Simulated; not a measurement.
Computed with DFT PBE, scalar-relativistic, plane waves, PAW. Settings: cutoff 420 eV, Γ-centred meshes spaced at most about 0.3 Å⁻¹, and about 0.25 Å⁻¹ or finer for metals (2π included), Gaussian smearing. Spin is collinear in cells that carry moments; the others ran without spin or lost their moments.

All energies are static (0 K, no zero-point motion).

Question: Which of these relaxed structures of MgNi₂Se₃ is the lowest in energy?
A.
(no moments)
```xyz
12
Lattice="3.7837 0.0000 0.0000 -1.8918 3.2767 0.0000 0.0000 0.0000 16.7331" Properties=species:S:1:pos:R:3 pbc="T T T"
Mg    0.0000    0.0000    8.3666
Mg    0.0000    0.0000    0.0000
Ni    0.0000    0.0000   13.8639
Ni    0.0000    0.0000    2.8692
Ni    0.0000    0.0000    5.4974
Ni    0.0000    0.0000   11.2357
Se    0.0000    2.1845   15.0760
Se    0.0000    2.1845    4.1833
Se    0.0000    2.1845   10.0237
Se    1.8918    1.0922    1.6571
Se    1.8918    1.0922    6.7094
Se    1.8918    1.0922   12.5498
```

B.
(opposed moments near 0.7 μB)
```xyz
6
Lattice="3.6928 0.0000 0.0000 -1.8464 3.1980 0.0000 0.0000 0.0000 8.8501" Properties=species:S:1:pos:R:3 pbc="T T T"
Mg    0.0000    0.0000    0.0000
Ni    1.8464    1.0660    2.9926
Ni    0.0000    2.1320    5.8575
Se    0.0000    2.1320    1.7093
Se    0.0000    0.0000    4.4250
Se    1.8464    1.0660    7.1408
```

Answer: A. The other, B, lies 46 meV/atom higher. Forms: A P6_3/mmc; B P-3m1. Counting Se atoms around Mg and Ni (those within 1.25 times the shortest such distance or 1.15 times the sum of covalent radii): A has Mg 6, Ni 6; B has Mg 6, Ni 6. Both come from invented guesses. Shaken at random and relaxed again, A came back.

No Hubbard U is applied to the 3d shell of Ni. The magnetic state reached may not be the lowest. Cells without such a test can be saddle points. Some structure types and database cells were kept out of the candidates from the start, so a known form may be missing.
